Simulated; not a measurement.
This log comes from an electronic-structure code, run on ZnSnO3 (cubic perovskite). The starting cell was estimated from covalent radii.

Structure:
```
CELL_PARAMETERS angstrom
3.97889 0.00000 0.00000
0.00000 3.97889 0.00000
0.00000 0.00000 3.97889
ATOMIC_POSITIONS crystal
Zn 0.00000 0.00000 0.00000
Sn 0.50000 0.50000 0.50000
O 0.50000 0.50000 0.00000
O 0.50000 0.00000 0.50000
O 0.00000 0.50000 0.50000
```

The output, standing remarks left out:
```
Functional definition: PBE
Crystal: 5 atoms, lattice volume = 62.992 Å³
Basis set: ecut = 420 eV, 1237 PW (Γ)
Bands: 27, of which v1, the nominal top of the filled ones, is band 22 counted from 1 (21 counted from 0)
Symmetry: 48 space group operations
Space group: Pm-3m (ITA 221)
k-points: 20 of 216
preconditioner: auto → Resta (q_TF=auto, 2.570 Å⁻¹)  ε∞=5.1  [σ=0.020 eV  ℏωp=31.0 eV]
SCF 1 converged in 7 iterations: F = -11042.201239 eV  dr2 = 2.87e-8
relax step 1: F+E_penalty+E_count = -11042.20123944 eV  P = +5.651 GPa  Ω = 62.992 Å³
SCF 2 converged in 7 iterations: F = -11042.228403 eV  dr2 = 4.91e-8
relax step 2: F+E_penalty+E_count = -11042.22840258 eV  P = +0.021 GPa  Ω = 65.099 Å³
SCF 3 converged in 7 iterations: F = -11042.238749 eV  dr2 = 9.33e-12
relax step 3: F+E_penalty+E_count = -11042.23874861 eV  P = +0.235 GPa  Ω = 65.099 Å³  (SCF on a basis re-selected at this cell)
SCF 4 converged in 6 iterations: F = -11042.238440 eV  dr2 = 1.40e-9
relax step 4: F+E_penalty+E_count = -11042.23844031 eV  P = +0.020 GPa  Ω = 65.190 Å³
SCF 5 converged in 7 iterations: F = -11042.238607 eV  dr2 = 1.22e-11
relax step 5: F+E_penalty+E_count = -11042.23860709 eV  P = +0.024 GPa  Ω = 65.190 Å³  (SCF on a basis re-selected at this cell)
SCF converged after 7 iterations
Free energy (F): -11042.238607 eV
Internal energy: -11042.236564 eV  (E = F + TS)
E sigma→0 (E₀):  -11042.237586 eV
Entropy (-TS):   -0.002043 eV (-0.409 meV/atom)
Fermi energy:    7.687179 eV
--- Per-component energies (eV) ---
  E_band       = -72.273659
  E_kinetic    = 842.221374
  E_local      = -3486.080364
  E_nonlocal   = 737.892410
  E_hartree    = 1574.516237
  E_xc         = -732.903131
  E_vxc        = -420.941466
  E_paw        = -6460.153307
  E_vpaw       = -894.405213
  E_ewald      = -3517.736834
  E_smearing   = -0.002043
--- Forces (eV/Å), atoms counted from 1 ---
  atom   1  Zn      0.00000      0.00000      0.00000
  atom   2  Sn      0.00000      0.00000      0.00000
  atom   3  O       0.00000      0.00000      0.00000
  atom   4  O       0.00000      0.00000      0.00000
  atom   5  O       0.00000      0.00000      0.00000
--- Stress (GPa, compression-positive) ---
        0.024085       0.000000       0.000000
        0.000000       0.024085       0.000000
        0.000000       0.000000       0.024085
  P = ⅓ Tr σ = 0.0241 GPa (0.241 kbar)
--- Relaxed structure (3 steps of the walk, 3 accepted, 2 SCFs on fresh bases) ---
  F+E_penalty+E_count = -11042.23860709 eV
  cell:  # Å, volume = 65.1899 Å³
    - [4.024637, 0.000000, 0.000000]
    - [0.000000, 4.024637, 0.000000]
    - [0.000000, 0.000000, 4.024637]
  atoms:
    - { symbol: Zn, position: [0.000000, 0.000000, 0.000000] }
    - { symbol: Sn, position: [0.500000, 0.500000, 0.500000] }
    - { symbol: O, position: [0.500000, 0.500000, 0.000000] }
    - { symbol: O, position: [0.500000, 0.000000, 0.500000] }
    - { symbol: O, position: [0.000000, 0.500000, 0.500000] }
```

Q: Reconstruct the input.

A:
```yaml
crystal:
  # lattice and atoms as above
kpoints:
  mp_grid: { grid: [6, 6, 6] }
hamiltonian:
  xc: pbe
scf:
  occupations: { method: fermi_dirac, width: 0.02 }
relax:
  f_tol: 0.005
  cell: {}
```
The relax steps with a changing cell volume need the relax block with cell. Keys that aren't typed take their defaults; thresholds and the kind of smearing can't be read off these lines.

Command: `dft run input.yaml --threads 2 --pin off --max-ram 29491MiB --backend cpu --events-out ev --progress --plain --runs-dir out`. It took 6.9 s on 2 threads of AMD EPYC 7R13 Processor (Zen 3), on a shared host, load about 1.2 per core; peak host memory 0.51 GiB.

Spin-unpolarised throughout. Whether this structure exists isn't addressed.

Overlapping bands make a metal at that level, for which these meshes are coarse; small forces, stresses and energy differences are uncertain. A small overlap in a semilocal functional can be an artefact that a hybrid or GW lifts.
